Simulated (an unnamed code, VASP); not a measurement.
# One calculation of HBr, two programs

```xyz
16
Lattice="0.0000 5.4400 5.6140 0.0000 -5.4400 5.6140 6.1200 0.0000 -5.6140" Properties=species:S:1:pos:R:3 pbc="T T T"
H     3.0600   -2.4632    4.5861
H     3.0600    2.9768    4.5861
H     0.0000    0.2568   10.2001
H     0.0000    0.2568    4.5861
H     3.0600    2.4632    1.7791
H     3.0600   -2.9768    1.7791
H     0.0000   -0.2568    1.7791
H     0.0000   -0.2568    7.3931
Br    3.0600   -1.4407    0.0230
Br    3.0600   -1.4407    5.6370
Br    0.0000    1.2793    5.6370
Br    0.0000   -4.1607    5.6370
Br    3.0600    1.4407    2.8300
Br    3.0600   -3.9993    2.8300
Br    0.0000   -1.2793    2.8300
Br    0.0000   -1.2793    8.4440
```

Alike in both runs: task electric field gradients; functional PBE; k mesh 3 × 3 × 3; no spin polarisation.

```csv
,VASP,unnamed code
version,VASP 6.6.1,unnamed code
potentials or method,"VASP PAW PBE potentials, release 64 (H, Br)","plane-wave PAW, scalar-relativistic"
plane-wave cutoff (eV),520,420
occupations,"gaussian, width 0.01 eV",fixed
valence electrons in the cell,64,64
```

VASP gave:

```
gap on the k mesh at the Fermi level (eV)                      : 4.58
rms of the force components (eV/Å)                             : 0.009
Vzz of the field gradient on the site that differs most (V/Å²) : 566.4
```

Problem. Which values does the unnamed code return?

Solution. gap on the k mesh at the Fermi level (eV): 4.58; rms of the force components (eV/Å): 0.006; Vzz of the field gradient on the site that differs most (V/Å²): 592.0.

Atom by atom the forces differ by 0.006 eV/Å (rms over components).

Cost of the runs:

- unnamed code: 32 s of wall time on 1 thread of an Arm Neoverse V2, started by `dft run input.yaml --threads 1 --pin off --max-ram 2560MiB --backend cpu --events-out ev --progress --plain --runs-dir out`.

Each time is that of a single run on a host shared with other jobs, which can slow it. A run may also have computed things that aren't shown. The unnamed code was a development build.
